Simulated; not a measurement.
Ba2Ca: from a trial structure to a relaxed crystal

Level of theory: DFT PBE, scalar-relativistic, plane waves, PAW. Cutoff 420 eV, Γ-centred k mesh, Gaussian smearing, no spin polarisation in the final step.

Ba2Ca was placed on the CaC2 structure type (I4/mmm, No. 139), with Ba in place of C, at a guessed volume.

```
Ba Ca
1.0
    -2.55203    2.55203    4.18560
     2.55203   -2.55203    4.18560
     2.55203    2.55203   -4.18560
Ba Ca
2 1
Direct
  0.59300 0.59300 0.00000
  0.40700 0.40700 0.00000
  0.00000 0.00000 0.00000
```

Cell and atoms relax at zero pressure; the relaxation can't lower the symmetry of the start. After a coarse first stage the cell is made exact in the group found at 0.06 Å.

Energies over the elements count from the elements' standard structures at the same level, with no empirical corrections.

Problem. Which crystal results?

Solution. It keeps I4/mmm (No. 139), but not the shape of the type it started on. The result has the MoSi2 (C11b) structure. Conventional cell: a = 4.695 Å, c = 15.281 Å. Ba has 4 Ca at 4.08 Å, 4 Ba at 4.40 Å, 5 Ba at 4.70–4.76 Å and 1 Ca at 5.26 Å; around Ca lie 8 Ba at 4.08 Å, 4 Ca at 4.70 Å and 2 Ba at 5.26 Å.

```xyz
3
Lattice="-2.3476 2.3476 7.6406 2.3476 -2.3476 7.6406 2.3476 2.3476 -7.6406" Properties=species:S:1:pos:R:3 pbc="T T T"
Ba    0.0000    0.0000   10.0202
Ba    0.0000    0.0000    5.2609
Ca    0.0000    0.0000    0.0000
```

Problem. What are its volume, energy, density and gap?

Solution. The volume per atom is 56.15 Å³. The density is 3.10 g/cm³ and the energy over the elements is 0.03 eV/atom. The gap on the 14×14×14 mesh is 0 eV (a metal).

The final run used a 14×14×14 mesh on its 3-atom cell and 0.10 eV smearing. The k mesh leaves about 4 meV/atom of noise in metals. Symmetry constrained the relaxation, so the result can be a saddle point.

Cost: 3 runs of about 9.6 core-minutes in all, on Arm Neoverse V1 (shared hosts).